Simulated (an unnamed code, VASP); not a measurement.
One calculation of AlAs, two programs

Contents of INCAR:

```
PREC     = Accurate       # precision mode
ENCUT    = 520            # plane-wave cutoff, eV
EDIFF    = 1E-7           # SCF threshold, eV
ISMEAR   = 0              # smearing method
SIGMA    = 0.01           # smearing width, eV
LREAL    = False          # projectors in reciprocal space
LASPH    = True           # aspherical terms in the spheres
NELM     = 80             # most SCF steps
ALGO     = Normal         # electronic algorithm
ISIF     = 2              # what is computed and relaxed
LWAVE    = False          # write WAVECAR
LCHARG   = False          # write CHGCAR
METAGGA  = R2SCAN         # meta-GGA
LMIXTAU  = True         
NBANDS   = 16             # bands
```

KPOINTS

```
regular mesh
0
Gamma
  12 12 4
```

The input POSCAR:

```
AlAs
1.0
    3.8623280465      0.0000000000      0.0000000000
   -1.9311640233      3.3448742060      0.0000000000
    0.0000000000      0.0000000000      6.6986855444
Al As
2 2
Direct
    0.3333333333      0.6666666667      0.0044342020
    0.6666666667      0.3333333333      0.5044342020
    0.3333333333      0.6666666667      0.3705657980
    0.6666666667      0.3333333333      0.8705657980
```

Input for the unnamed code:

```yaml
crystal:
  lattice:
    - [3.8623280465, 0.0, 0.0]
    - [-1.9311640233, 3.344874206, 0.0]
    - [0.0, 0.0, 6.6986855444]
  atoms:
    - { symbol: Al, position: [0.3333333333, 0.6666666667, 0.004434202] }
    - { symbol: Al, position: [0.6666666667, 0.3333333333, 0.504434202] }
    - { symbol: As, position: [0.3333333333, 0.6666666667, 0.370565798] }
    - { symbol: As, position: [0.6666666667, 0.3333333333, 0.870565798] }
kpoints:
  mp_grid: { grid: [12, 12, 4] }
  band_path:
    path:
      - [0.0, 0.0, 0.0]
      - [0.5, 0.0, 0.0]
      - [0.3333333333, 0.3333333333, 0.0]
      - [0.0, 0.0, 0.5]
      - [0.5, 0.0, 0.5]
      - [0.3333333333, 0.3333333333, 0.5]
      - [0.0, -0.5, 0.369792]
    npoints: 1
hamiltonian:
  xc: r2scan
scf:
  occupations: { method: fixed }
  n_extra_bands: 5
output:
  forces: true
  stress: true
  eigenvalues: true
  write_density: true
  write_potential: true
  elf: true
  volumetric_format: npy
```

Change from the starting cell: epitaxial_xy strain -3.6%.

Alike in both runs: task single point; functional r2SCAN; k mesh 12 × 12 × 4; no spin polarisation.

|  | VASP | unnamed code |
| --- | --- | --- |
| version | VASP 6.6.1 | unnamed code |
| potentials or method | VASP PAW PBE potentials, release 64 (Al, As) | plane waves, PAW |
| plane-wave cutoff (eV) | 520 | 500 |
| occupations | gaussian, width 0.01 eV | fixed |
| valence electrons in the cell | 16 | 36 |

The unnamed code gave:

```
gap on the k mesh at the Fermi level (eV)       : 2.03
pressure (GPa)                                  : 4.7
largest component of the traceless stress (GPa) : 4.69
```

Problem. Estimate VASP's values.

Solution. gap on the k mesh at the Fermi level (eV): 2.02; pressure (GPa): 4.7; largest component of the traceless stress (GPa): 4.72.

The two sets of potentials don't hold the same shells in valence.

Caveats: the PAW data sets were made with another functional, which shifts forces and pressure a little (VASP). A k mesh can miss the band edges.

How long it took:

- unnamed code: 10 s of wall time on 4 threads of an Arm Neoverse V1, started by `dft run input.yaml --threads 4 --pin off --max-ram 3686MiB --backend cpu --events-out ev --progress --plain --runs-dir out`.

Each run was timed once on a host shared with other jobs, which can slow it. A time includes anything else that the run computed. The unnamed code was a development build. These times show the scale of the cost.
